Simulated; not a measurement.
Suppose CaCrC6N6 takes space group Fm-3m (No. 225), with Ca on 4b; Cr on 4a; C on 24e; N on 24e. The guess for CaCrC6N6 was made by a generator: cyanide-bridged rock-salt net of two metals, 0 guest cations a cell.

The calculation used DFT PBE, scalar-relativistic, plane waves, PAW. Cutoff 420 eV, Γ-centred mesh, Gaussian smearing, collinear spin.

Energies over the elements count from the elements' standard structures at the same level (N₂ as a molecule), with no fitted energy shifts.

Question: Predict the relaxed structure.

Answer:

Space group Fm-3m (No. 225). a = 11.280 Å, b = 11.280 Å, c = 11.280 Å, α = 90.00°, β = 90.00°, γ = 90.00°
```tsv
atom	site	symmetry	x	y	z
Ca	4b	m-3m	0.5000	0.0000	0.0000
Cr	4a	m-3m	0.0000	0.0000	0.0000
C	24e	4m.m	0.1784	0.0000	0.0000
N	24e	4m.m	0.2820	0.0000	0.0000
```

Around Ca lie 6 N at 2.46 Å; Cr has 6 C at 2.01 Å; C has 1 N at 1.17 Å and 1 Cr at 2.01 Å; around N lie 1 C at 1.17 Å and 1 Ca at 2.46 Å. Another local minimum with the same sites may exist.

Question: Where does its energy lie, and is it a metal?

Answer: The energy over the elements is +0.19 eV/atom and the gap on the 6×6×6 mesh of the 14-atom cell is 0 eV (a metal). The net moment per atom is 0.14 μB and the moment by site is Cr 1.6 μB. The separate elements lie lower, so it is unstable against them.

The last run used collinear spin and Gaussian smearing of 0.10 eV. The reference form of C is held partly by dispersion forces, which this level lacks. The magnetic state reached may not be the lowest. A structure relaxed within its symmetry needn't be a true minimum. Site moments count only spheres around the atoms; the net moment includes the space between them.

Wall-clock times with 14 atoms in the input, where recorded: PBE single point, 23 s; PBE cell relaxation (2 runs), 1.9 to 2.2 min each. They ran on one thread of AMD EPYC 7B13 (Zen 3). Launch command: `dft run input.yaml --threads 1 --pin off --max-ram 2560MiB --backend cpu --events-out ev --progress --plain --runs-dir out`. This isn't a like-for-like benchmark. The hosts were shared, and the program was a development build.
